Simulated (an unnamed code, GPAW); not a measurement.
# BeSe with PBE in single-zeta orbitals from a Python script

These are simulated results from GPAW 26.7.0, not measurements. The cell was built from a prototype and was relaxed with r2SCAN in plane waves (unnamed code). Not every such cell is a known phase. All runs are without spin polarisation.

Space group P6_3/mmc (No. 194), hexagonal; a = 3.668 Å, c = 7.408 Å in the conventional setting, 21.58 Å³ an atom. Be is surrounded by 3 Se at 2.12 Å; Se is surrounded by 3 Be at 2.12 Å.

The basis is minimal: single zeta, one radial function for each shell that the log's basis lists. It describes the filled bands fairly and the empty ones poorly.

The script, run.py:

```python
import json
from ase import Atoms
from gpaw import GPAW, PW, FermiDirac

atoms = Atoms(['Be', 'Be', 'Se', 'Se'],
              cell=[[3.667763, 0.0, 0.0], [-1.833882, 3.176376, 0.0], [0.0, 0.0, 7.408289]],
              scaled_positions=[[0.333333, 0.666667, 0.25], [0.666667, 0.333333, 0.75], [0.666667, 0.333333, 0.25], [0.333333, 0.666667, 0.75]],
              pbc=True)
calc = GPAW(mode='lcao', basis='sz(dzp)', h=0.2, xc='PBE', kpts={'size': (6, 6, 2), 'gamma': True},
            occupations=FermiDirac(0.02), maxiter=100, legacy_gpaw=True, txt='gpaw.txt')
atoms.calc = calc
res = {'energy': atoms.get_potential_energy(force_consistent=True)}
res['electrons'] = calc.get_number_of_electrons()
res['k'] = calc.get_ibz_k_points().tolist()
res['levels'] = [calc.get_eigenvalues(kpt=i).tolist() for i in range(len(res['k']))]
points = [[0.0, 0.0, 0.0], [0.5, 0.0, 0.0], [0.333333, 0.333333, 0.0], [0.0, 0.0, 0.5], [0.5, 0.0, 0.5], [0.333333, 0.333333, 0.5], [0.223958, 0.229167, 0.0], [0.0, -0.5, 0.315104], [0.0, -0.5, 0.25]]
bands = calc.fixed_density(kpts=points, symmetry='off', txt='bands.txt')
res['points'] = [bands.get_eigenvalues(kpt=i).tolist() for i in range(len(points))]
json.dump(res, open('results.json', 'w'))
print('free energy (eV):', round(res['energy'], 5))
```

Command: `python run.py`.

The log gpaw.txt, trimmed of paths, versions and times, then the last line on the terminal. An iter line gives the energy in eV and the logarithms of the changes of orbitals (plane waves alone) and density (c: converged):

```
___ ___ ___ _ _ _
 |   |   |_  | | | |

 | | | | | . | | | |

 |__ |  _|___|_____|  26.7.0
 |___|_|

Input parameters:
  basis: sz(dzp)
  h: 0.2
  kpts: {gamma: True,
         size: (6, 6, 2)}
  maxiter: 100
  mode: lcao
  occupations: {fixmagmom: False,
                name: fermi-dirac,
                width: 0.02}
  xc: PBE

System changes: positions, numbers, cell, pbc, initial_charges, initial_magmoms

Initialize ...

species:
  Be:
    name:    Beryllium
    Z:       4.0
    valence: 2
    core:    2
    charge:  0.0  # [|e|]
    compensation charges:
      type: gauss
      rc: 0.25  # [Å]
      lmax: 2
    cutoffs:
      filter: 1.42  # [Å]
      core: 1.77  # [Å]
    projectors
    | kind |    occ | energy [eV] | rcut [Å] |

    |------|--------|-------------|----------|

    |   2s |  2.000 |      -5.610 |    0.794 |

    |   2p |  0.000 |      -2.018 |    0.794 |

    |    s |        |      21.602 |    0.794 |

    LCAO basis set for Be:
      Name: sz(dzp)
      Number of radial functions: 1
      Number of spherical harmonics: 1
        l=0, rc=8.2188 Bohr: 2s-sz confined orbital
      Number of RI-basis functions 0

  Se:
    name:    Selenium
    Z:       34.0
    valence: 6
    core:    28
    charge:  0.0  # [|e|]
    compensation charges:
      type: gauss
      rc: 0.27  # [Å]
      lmax: 2
    cutoffs:
      filter: 1.77  # [Å]
      core: 2.67  # [Å]
    projectors
    | kind |    occ | energy [eV] | rcut [Å] |

    |------|--------|-------------|----------|

    |   4s |  2.000 |     -17.277 |    0.847 |

    |   4p |  4.000 |      -6.512 |    1.005 |

    |    s |        |       9.935 |    0.847 |

    |    p |        |      20.699 |    1.005 |

    |    d |        |       0.000 |    0.847 |

    LCAO basis set for Se:
      Name: sz(dzp)
      Number of radial functions: 2
      Number of spherical harmonics: 4
        l=0, rc=5.7344 Bohr: 4s-sz confined orbital
        l=1, rc=7.2656 Bohr: 4p-sz confined orbital
      Number of RI-basis functions 0

Reference energy: -133003.434208  # eV

Spin-paired calculation

Convergence criteria:
 Maximum [total energy] change in last 3 cyles: 0.0005 eV / valence electron
 Maximum integral of absolute [dens]ity change: 0.0001 electrons / valence electron
 Maximum integral of absolute [eigenst]ate change: 4e-08 eV^2 / valence electron
 Maximum number of scf [iter]ations: 100
 (Square brackets indicate name in SCF output, whereas a 'c' in
 the SCF output indicates the quantity has converged.)

Symmetries present (total): 2

  ( 1  0  0)  (-1  0  0)
  ( 0  1  0)  ( 0 -1  0)
  ( 0  0  1)  ( 0  0 -1)

72 k-points: 6 x 6 x 2 Monkhorst-Pack grid + [1/12,1/12,1/4]
40 k-points in the irreducible part of the Brillouin zone
       k-points in crystal coordinates                weights
   0:     0.00000000    0.00000000    0.00000000          1/72
   1:     0.00000000    0.00000000    0.50000000          1/72
   2:     0.00000000    0.16666667    0.00000000          2/72
   3:     0.00000000    0.16666667    0.50000000          2/72
   4:     0.00000000    0.33333333    0.00000000          2/72
   5:     0.00000000    0.33333333    0.50000000          2/72
   6:     0.00000000    0.50000000    0.00000000          1/72
   7:     0.00000000    0.50000000    0.50000000          1/72
   8:     0.16666667   -0.33333333    0.00000000          2/72
   9:     0.16666667   -0.33333333    0.50000000          2/72
          ...
  39:     0.50000000    0.50000000    0.50000000          1/72

Wave functions: LCAO
  Diagonalizer: Serial LAPACK
  Atomic Correction: dense with blas
  Data-type: complex

Occupation numbers: Fermi-Dirac:
  width: 0.0200  # eV

Eigensolver
   LCAO using direct dense diagonalizer

Densities:
  Coarse grid: 16*16*36 grid
  Fine grid: 32*32*72 grid
  Total Charge: 0.000000

Density mixing:
  Method: separate
  Backend: msr1
  Linear mixing parameter: 0.05
  old densities: 10
  Width of damping distribution: 1.1
  Damping of long wavelength oscillations: 20

Hamiltonian:
  XC and Coulomb potentials evaluated on a 32*32*72 grid
  Using the PBE Exchange-Correlation functional
  Interpolation: tri-quintic (5. degree polynomial)
  Poisson solver: FastPoissonSolver using
    Stencil: 8*3+1=25 point O(h^6) finite-difference Laplacian
    FFT axes: [np.int64(0), np.int64(1), np.int64(2)]
    FST axes: []

XC parameters: PBE with 2 nearest neighbor stencil

Total number of cores used: 1

Number of atoms: 4
Number of atomic orbitals: 10
Number of bands in calculation: 10
Number of valence electrons: 16
Bands to converge: occupied
Positions:
   0 Be    -0.000002    2.117585    1.852072    ( 0.0000,  0.0000,  0.0000)
   1 Be     1.833883    1.058791    5.556217    ( 0.0000,  0.0000,  0.0000)
   2 Se     1.833883    1.058791    1.852072    ( 0.0000,  0.0000,  0.0000)
   3 Se    -0.000002    2.117585    5.556217    ( 0.0000,  0.0000,  0.0000)

Unit cell:
           periodic     x           y           z      points  spacing
  1. axis:    yes    3.667763    0.000000    0.000000    16     0.1985
  2. axis:    yes   -1.833882    3.176376    0.000000    16     0.1985
  3. axis:    yes    0.000000    0.000000    7.408289    36     0.2058

  Lengths:   3.667763   3.667763   7.408289
  Angles:   90.000000  90.000000 120.000006

Effective grid spacing dv^(1/3) = 0.2108

iter:   1    -8.591860        c
iter:   2    -8.311632        c -0.70
iter:   3    -6.316055        c -0.73
iter:   4    -6.306714        c -1.84
iter:   5    -6.304889        c -2.29
iter:   6    -6.304882c       c -3.50
iter:   7    -6.304882c       c -4.22c

Converged after 7 iterations.

Energy contributions relative to reference atoms: (reference = -133003.434208)

Kinetic:       +156.560237
Potential:     -134.500032
External:        +0.000000
XC:             -28.506435
Entropy (-ST):   -0.000000
Local:           +0.141347
SIC:             +0.000000
--------------------------
Free energy:     -6.304882
Extrapolated:    -6.304882

Showing only first 2 kpts
 Kpt  Band  Eigenvalues  Occupancy
  0     6      3.50164    2.00000
  0     7      3.80280    2.00000
  0     8      6.80116    0.00000
  0     9      7.60250    0.00000

  1     6      3.42748    2.00000
  1     7      3.42748    2.00000
  1     8      7.64045    0.00000
  1     9      7.64045    0.00000

Fermi level: 4.58953

Gap: 2.668 eV
Transition (v -> c):
  (s=0, k=24, n=7, [0.33, 0.00, 0.00]) -> (s=0, k=0, n=8, [0.00, 0.00, 0.00])
Direct/indirect transitions are different
Direct gap: 2.998 eV
Transition at: (s=0, k=0, n=7, [0.00, 0.00, 0.00])

free energy (eV): -6.30488
```

The gap in the log is over the mesh alone; results.json adds the listed points. PBE in single-zeta orbitals gives a gap of 2.67 eV. On the same cell, plane-wave PBE (unnamed code, 12×12×4 k points and the special points) gives a gap of 3.35 eV and r2SCAN a gap of 3.89 eV; on shared hosts these took about 6.7 and 16 core-seconds on the 4-atom cell. Semilocal gaps usually lie below measured ones.

The runs are scalar-relativistic, without spin-orbit coupling.
